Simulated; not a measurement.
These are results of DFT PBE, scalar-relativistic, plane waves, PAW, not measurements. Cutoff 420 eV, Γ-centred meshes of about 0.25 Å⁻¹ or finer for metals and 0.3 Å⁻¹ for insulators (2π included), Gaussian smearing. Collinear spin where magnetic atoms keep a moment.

All energies are static (0 K, no zero-point motion).

Compare these two cells of MoBr5, each relaxed at this level.

A. (ferromagnetic moments up to 0.7 μB)

```cif
data_structure
_symmetry_space_group_name_H-M 'I4/mmm'
_symmetry_Int_Tables_number 139
_cell_length_a 10.7829
_cell_length_b 10.7829
_cell_length_c 5.2602
_cell_angle_alpha 90.000
_cell_angle_beta 90.000
_cell_angle_gamma 90.000
_cell_volume 611.60
loop_
_atom_site_label
_atom_site_type_symbol
_atom_site_symmetry_multiplicity
_atom_site_Wyckoff_symbol
_atom_site_fract_x
_atom_site_fract_y
_atom_site_fract_z
_atom_site_occupancy
Mo1 Mo 2 a 0.00000 0.00000 0.00000 1
Br1 Br 8 h 0.83848 0.83848 0.00000 1
Br2 Br 2 b 0.00000 0.00000 0.50000 1
```

B. (ferromagnetic moments up to 0.7 μB)

```cif
data_structure
_symmetry_space_group_name_H-M 'C2/m'
_symmetry_Int_Tables_number 12
_cell_length_a 6.9469
_cell_length_b 19.2815
_cell_length_c 6.3805
_cell_angle_alpha 90.000
_cell_angle_beta 90.487
_cell_angle_gamma 90.000
_cell_volume 854.61
loop_
_atom_site_label
_atom_site_type_symbol
_atom_site_symmetry_multiplicity
_atom_site_Wyckoff_symbol
_atom_site_fract_x
_atom_site_fract_y
_atom_site_fract_z
_atom_site_occupancy
Mo1 Mo 4 h 0.50000 0.39330 0.50000 1
Br1 Br 8 j 0.34748 0.31198 0.26120 1
Br2 Br 8 j 0.78891 0.40421 0.28353 1
Br3 Br 4 i 0.14167 0.00000 0.72246 1
```

Problem. Which would you expect to be lower, and how large is the difference?

Solution. B is lower, by 130 meV/atom. A has space group I4/mmm (No. 139), 51.0 Å³/atom and no gap on its mesh; B has space group C2/m (No. 12), 35.6 Å³/atom and no gap. Counting Br atoms around Mo (those within 1.25 times the shortest such distance or 1.15 times the sum of covalent radii, 1.27 where that leaves under three; a plus sign parts nearer from farther groups), A has Mo 6 and B has Mo 4+2. In A, Mo is surrounded by 4 Br at 2.46 Å and 2 Br at 2.63 Å; Br on a site of symmetry m2m has 1 Mo at 2.46 Å; Br on a site of symmetry 4/mmm is surrounded by 2 Mo at 2.63 Å. In B, Mo has 4 Br at 2.42–2.46 Å and 2 Br at 2.68 Å; Br on a site of symmetry 1 is surrounded by 1 Mo at 2.42 Å; Br on a second site of symmetry 1 has 1 Mo at 2.46 Å; 1 more site not described. Both come from trial cells of a structure search.

Weakly bound directions are ill-defined at this level, which has no dispersion term (I4/mmm, C2/m), and this can change margins and order among such cells. The magnetic state reached may not be the lowest. Cells relaxed within their symmetry can be saddle points. Some candidate types were left out of the draw beforehand, so a known form may be missing.

Time and hardware: of two of the runs behind this (PBE cell relaxation; inputs of 6 to 12 atoms), the shorter took 1.7 min of wall time and the longer 2.1 min, on 1 to 4 threads of Intel Xeon 6975P-C (Granite Rapids). Launch command of the longer: `dft run input.yaml --threads 4 --pin off --max-ram 10240MiB --backend cpu --events-out ev --progress --plain --runs-dir out`. The hosts were shared with other jobs. The program was a development build.
